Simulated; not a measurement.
**Exact exchange in YAs: computed gaps and pressures at one geometry**

```
Y As
1.0
     0.00000    2.89300    2.89300
     2.89300    0.00000    2.89300
     2.89300    2.89300    0.00000
Y As
1 1
Direct
  0.50000 0.50000 0.50000
  0.00000 0.00000 0.00000
```

All runs: unnamed code, plane waves and PAW, scalar-relativistic (no spin–orbit coupling), 6×6×6 k-mesh, Gaussian smearing of 0.05 eV, no spin polarisation. Semilocal reference PBE: gap zero (metallic on this mesh), pressure 1.8 GPa. The hybrids carry no U.

Task: How do gap and pressure depend on the exact exchange?

Result: 
| functional | gap | pressure (GPa) | cutoff (eV) | core-seconds |
| --- | --- | --- | --- | --- |
| revPBE0 | zero (metallic on this mesh) | 2.3 | 420 | 46 |
| HSE06-type hybrid with a screening parameter of 0.15 Å⁻¹ | zero (metallic on this mesh) | 1.1 | 420 | 46 |
| HSE06-type hybrid with a screening parameter of 0.4 Å⁻¹ | zero (metallic on this mesh) | 1.4 | 420 | 47 |
| HSE06-type hybrid with an exact-exchange fraction of 0.35 and a screening parameter of 0.5 Å⁻¹ | zero (metallic on this mesh) | 1.4 | 420 | 47 |
| PBE0-type hybrid with an exact-exchange fraction of 0.05 | zero (metallic on this mesh) | 1.6 | 420 | 44 |
| r2SCANh | zero (metallic on this mesh) | 1.6 | 500 | 62 |
| PBE0 | zero (metallic on this mesh) | 1.2 | 420 | 46 |

On shared hosts the hybrid runs at the reference's cutoff took roughly 29 to 31 times the core time of the semilocal one on the same mesh, with some more bands.

Caveats: core times come from shared hosts and scatter; exact exchange suits metals badly: it thins the states at the Fermi level; filled bands differ between k-points; gaps are read on a coarse mesh; stress loosely converged; the mesh of this hybrid run is coarse for a metal.

YAs stays gapless with every functional listed, in keeping with its known character as a compensated semimetal, where As 4p hole pockets at the zone centre coexist with Y 4d electron pockets at the zone boundary. Exact exchange normally pushes such p and d states apart, but here evidently not far enough to end their overlap. Spin–orbit coupling would raise the top of the As p manifold and so favour the overlap.

The pressure does respond. All the PBE-based hybrids fall below the semilocal 1.8 GPa, and the unscreened ones drop from 1.6 to 1.2 GPa as the exchange fraction rises from 0.05. This suggests a slightly smaller equilibrium volume, probably because exact exchange offsets part of PBE's underbinding. revPBE0 breaks the pattern at 2.3 GPa, plausibly because its parent revPBE favours larger volumes; without a revPBE reference, that value doesn't isolate the effect of exact exchange. A zero gap also can't reveal how much the pockets, and hence the carrier density, shrink.

Hardware used for the timed runs behind this: 4 threads of Arm Neoverse V1. The machines were shared, and the program was a development build.
